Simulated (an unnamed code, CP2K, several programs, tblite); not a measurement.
Energy against volume for SrMg₃Se₄, ordered on the rocksalt lattice (Pm-3m) with 8 atoms a cell, at fixed shape and fractional coordinates, computed by several methods (PBE and r2SCAN, where shown, with plane waves in the unnamed code); the cell shown is that of r2SCAN. It is cubic, Pm-3m (No. 221); a = 5.741 Å in the conventional setting, 23.65 Å³ an atom. Mg is surrounded by 6 Se at 2.87 Å; Se is surrounded by 4 Mg at 2.87 Å and 2 Sr at 2.87 Å; Sr is surrounded by 6 Se at 2.87 Å; Se is surrounded by 6 Mg at 2.87 Å. Computed, not measured; no magnetism was allowed, and whether the structure is a known phase isn't checked. Energies count from each curve's lowest point; fits are third-order Birch-Murnaghan.

```
CELL_PARAMETERS angstrom
5.74091 0.00000 0.00000
0.00000 5.74091 0.00000
0.00000 0.00000 5.74091
ATOMIC_POSITIONS crystal
Mg 0.50000 0.00000 0.00000
Se 0.00000 0.50000 0.50000
Mg 0.00000 0.50000 0.00000
Se 0.50000 0.00000 0.50000
Mg 0.00000 0.00000 0.50000
Se 0.50000 0.50000 0.00000
Sr 0.50000 0.50000 0.50000
Se 0.00000 0.00000 0.00000
```

r2SCAN, on the shape of its own relaxed cell:
```tsv
V (Å³/atom)	E (meV/atom)
22.232	16.78
22.942	3.94
23.651	0.00
24.361	3.69
25.070	13.91
```
V₀ = 23.64 Å³ an atom and B₀ = 57 GPa.

Q: PBE, on the shape of its own relaxed cell, gives

| V (Å³/atom) | E (meV/atom) |
| --- | --- |
| 22.573 | 16.16 |
| 23.293 | 3.92 |
| 24.013 | 0.00 |
| 24.734 | 3.19 |
| 25.454 | 12.47 |

What equilibrium volume and bulk modulus follow?

A: V₀ = 24.03 Å³ an atom and B₀ = 52 GPa.

light PBE (260 eV, its own mesh), on the shape of the cell shown:
```
V (Å³/atom)  E (meV/atom)
     21.759         49.79
     22.705         16.33
     23.651          2.47
     24.597          0.00
     25.543          8.66
     26.489         23.06
```
The points scatter about a smooth fit, as a low cutoff and a light mesh can make them, so no fit is quoted.

PBE/DZVP (CP2K), on the shape of the cell shown:

| V (Å³/atom) | E (meV/atom) |
| --- | --- |
| 20.813 | 118.55 |
| 22.232 | 36.15 |
| 23.651 | 5.70 |
| 25.070 | 0.00 |
| 26.489 | 18.38 |

The points scatter about a smooth fit, so no fit is quoted.

GFN2-xTB (tblite), on the shape of the cell shown, as a cluster of 64 atoms at the zone centre:
```
V (Å³/atom)  E (meV/atom)
     20.813        111.90
     22.232         55.12
     23.651          8.10
     25.070          0.00
     26.489          7.60
```
This method gives a far smaller gap than DFT in a full basis, or none.
The points scatter about a smooth fit, so no fit is quoted.

Spin-orbit coupling is left out.

Wall time of the runs, where recorded: PBE single point in the unnamed code (11 runs, 8 atoms), 0.99 to 4.6 s each on 2 threads; r2SCAN single point in the unnamed code (5 runs, 8 atoms), 11 to 12 s each on 2 threads. They ran on Arm Neoverse V1. The times give a sense of scale, and aren't a controlled comparison. The hosts were shared with other jobs. The unnamed code was a development build.
